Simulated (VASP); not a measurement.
Set up this calculation in VASP 6.6.1, as the native input.

- Task: single point
- Functional: PBE
- Potentials or basis: VASP PAW PBE potentials, release 64 (Na_pv, S)
- Cutoff: 520 eV
- k mesh: 7 × 7 × 6
- Occupations: fermi-dirac, width 0.05 eV
- Spin: no spin polarisation
- Further INCAR settings: ALGO = Normal; EDIFF = 1e-07; NBANDS = 16

The structure of NaS2 lies in POSCAR:

```
NaS2
1.0
    3.6721900000      0.0000000000      0.0000000000
    0.0000000000      3.6721900000      0.0000000000
    0.0000000000      0.0000000000      4.5226300000
Na S
1 2
Direct
    0.5000000000      0.5000000000      0.5000000000
    0.0000000000      0.5000000000      0.0000000000
    0.5000000000      0.0000000000      0.0000000000
```

The cell was built by a generator and needn't be a form met in nature.

The input as run:

INCAR

```
PREC = Accurate
ENCUT = 520
EDIFF = 1E-7
ISMEAR = -1
SIGMA = 0.05
LREAL = F
LASPH = T
NELM = 80
ALGO = Normal
ISIF = 2
LWAVE = F
LCHARG = F
GGA = PE
NBANDS = 16
```

KPOINTS

```
Automatic mesh
0
Gamma
  7 7 6
```

Potentials or basis: VASP PAW PBE potentials, release 64 (Na_pv, S).

The run is started by

```sh
$ cat potpaw_PBE.64/Na_pv/POTCAR potpaw_PBE.64/S/POTCAR > POTCAR
$ mpirun -np 1 vasp_std > vasp.out
```

Results of the run:

| Quantity | Value |
| --- | --- |
| Pressure | 0.4 GPa |
| Band gap on the k mesh | none (metal or under the smearing width) |

Wall time 15 s on 1 thread of Intel(R) Xeon(R) 6975P-C (Granite Rapids), with other jobs on the host, peak memory 0.17 GiB.
